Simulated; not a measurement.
The elements of this relaxed trial crystal are hidden behind letters.

```
lattice vectors (Å)
   4.4678    0.0000    0.0000
   0.0000    4.4678    0.0000
   0.0000    0.0000   11.9611
fractional positions
X 0.0000 0.5000 0.0616
X 0.5000 0.0000 0.9384
X 0.0000 0.5000 0.6462
X 0.5000 0.0000 0.3538
Z 0.0000 0.0000 0.5000
Z 0.5000 0.5000 0.2086
Z 0.5000 0.5000 0.7914
Q 0.0000 0.0000 0.0000
```

Level of theory: DFT PBE, scalar-relativistic, plane waves, PAW. Settings of the last relaxation (8-atom cell): 420 eV, 8×8×4 k points, Gaussian smearing of 0.01 eV, no spin polarisation.

- Space group: P-4m2 (No. 115)
- Conventional cell: a = 4.468 Å, c = 11.961 Å
- Volume per atom: 29.84 Å³
- Density: 5.90 g/cm³
- Energy over the elements: −0.491 eV/atom
- Gap on the 8×8×4 mesh of the 8-atom cell: 0.14 eV

Energies are uncorrected and count from the elements' standard states at the same level.

Task: X is a d-block element of period 5, Z is a p-block element of period 5 and Q is a p-block element of period 2. Which elements are they?

Result: X = Cd, Z = Te, Q = O, so the formula is Cd4Te3O. Density times volume gives a mean mass of 5.90 × 29.84/1.6605 = 106.0 u per atom, and this set has 106.1 u. Cd on its first site has 2 O at 2.35 Å and 2 Te at 2.84 Å; around Te on a site of symmetry -4m2 lie 4 Cd at 2.84 Å; O is surrounded by 4 Cd at 2.35 Å; 2 more sites not described. Other sets within the hints have nearly the same mass, so mass alone doesn't settle it; this one was computed.

Spin–orbit coupling, which can matter for Te, is left out. Kohn–Sham gaps at this level usually fall short of measured ones. The missing spin–orbit coupling can work the other way here. Symmetry constrained the relaxation, so the result can be a saddle point. Another cell of the same search, in I-42m, lies 39 meV/atom lower, so this cell isn't the stable form at this level. Small gaps are read on the mesh alone, and bands can cross between its points.

Time and hardware: 4 of the runs behind this (PBE cell relaxation; inputs of 8 atoms) needed 42 s to 12 min of wall time each, on one thread of Intel Xeon at 2.5 GHz (Skylake/Cascade Lake). Launch command: `dft run input.yaml --threads 1 --pin off --max-ram 2560MiB --backend cpu --events-out ev --progress --plain --runs-dir out`. The hosts were shared, and the program was a development build.
